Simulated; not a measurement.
# A plane-wave run on SrSeBr

Input file of the program:

```yaml
crystal:
  lattice:
    - [4.46686717, 0.06969423, 0.06368305]
    - [0.06969423, 4.46838988, -0.03588383]
    - [0.10739357, -0.06051314, 7.78227176]
  atoms:
    - { symbol: Sr, position: [0.242022, 0.274845, 0.172309] }
    - { symbol: Sr, position: [0.759794, 0.675821, 0.841355] }
    - { symbol: Se, position: [0.753182, 0.241915, 0.031001] }
    - { symbol: Se, position: [0.301166, 0.759296, 0.01219] }
    - { symbol: Br, position: [0.203858, 0.139524, 0.647318] }
    - { symbol: Br, position: [0.793022, 0.802223, 0.332593] }
kpoints:
  mp_grid: { grid: [4, 4, 3], shift: [0.0, 0.5, 0.0] }
magnetization:
  spin_polarized: false
scf:
  occupations: { method: fermi_dirac, width: 0.1074 }
  lower_state_search: "off"
  max_iter: 200
hamiltonian:
  pseudopotentials: { kind: paw }
  xc: pbesol
basis:
  ecutwfc: 420
  fft_grid_basis: typed
output:
  forces: true
  stress: true
  eigenvalues: true
  bader: true
  populations: true
  elf: true
  write_potential: true
  volumetric_format: npy
  dos:
    e_range: [-12, 8]
    de: 0.05
    projected: { site_lists: { Br: [Br], Se: [Se], Sr: [Sr] } }
checkpoint:
  read: saved_state
```

The run starts from an earlier solution of this cell. 

Parts of the output:

```
SCF iter   1: F=—  Δρ=8.47e-4  dr2=5.11e-3
SCF iter   2: F=—  Δρ=5.13e-4  dr2=5.74e-4
SCF iter   3: F=—  Δρ=2.52e-4  dr2=4.43e-4
SCF iter   4: F=—  Δρ=5.89e-5  dr2=1.03e-5
SCF iter   5: F=—  Δρ=2.36e-5  dr2=1.40e-6
SCF iter   6: F=—  Δρ=8.68e-6  dr2=3.34e-7
SCF iter   7: F=-23308.8877 eV  Δρ=4.08e-6  dr2=7.48e-8
Free energy (F): -23308.8877 eV
Harris-Foulkes:  -23308.8877 eV  (|F-HF|=5.88e-8)
Internal energy: -23308.7169 eV  (E = F + TS)
E sigma→0 (E₀):  -23308.8023 eV
Entropy (-TS):   -0.1708 eV (-28.461 meV/atom)
Fermi energy:    6.9981 eV
--- Per-component energies (eV) ---
  E_band       = -948.7134
  E_kinetic    = 1026.4067
  E_local      = -9569.9391  (includes V_loc(G=0)·N_el)
  E_nonlocal   = -639.3159
  E_hartree    = 4320.9973
  E_xc         = -1085.7786
  E_vxc        = -743.6185  (∫ρ·V_xc dr)
  E_paw        = -13427.0737  (= ΣΔE_a)
  E_vpaw       = 335.7623  (= ΣTr[D̂ρ^β])
  E_aug_tail   = -0.0012  (compensation charges beyond the density's cutoff)
  E_ewald      = -3936.4825
  E_core_change = 2.4701  (= ΣΔE_core)
  E_smearing   = -0.1708  (= −TS)
--- Forces (eV/Å), atoms counted from 1 ---
  atom   1  Sr     0.0139    -0.4588     6.7213
  atom   2  Sr     3.1335     2.3309    -6.7553
  atom   3  Se    -0.2016    -2.5925    -0.8307
  atom   4  Se    -2.9856     0.7660    -0.0780
  atom   5  Br     0.1330     0.3103     0.0102
  atom   6  Br    -0.0933    -0.3558     0.9327
--- Stress (GPa, compression-positive) ---
       24.4699       0.8275      -3.8987
        0.8275      17.7821      -4.6810
       -3.8987      -4.6810      19.1184
  P = ⅓ Tr σ = 20.4568 GPa (204.568 kbar)
--- Bader charges: 6 sites ---
  site symbol  charge [e]  shift [e]
     0     Sr      1.2748     0.0008
     1     Sr      1.3199     0.0005
     2     Se     -0.6574     0.0007
     3     Se     -0.6876     0.0006
     4     Br     -0.6706     0.0000
     5     Br     -0.5790     0.0000
```

Origin: a known structure type with other elements, at an estimated volume, so it need not be a known compound. Caveats: many states at the Fermi level without spin polarisation, so a magnetic state may lie lower; the k mesh is coarse if the cell is a metal; atoms or cell far from equilibrium.

Cost: the run behind this (6 atoms in its input) needed 83 s on one thread (processor not recorded). The program was a development build.
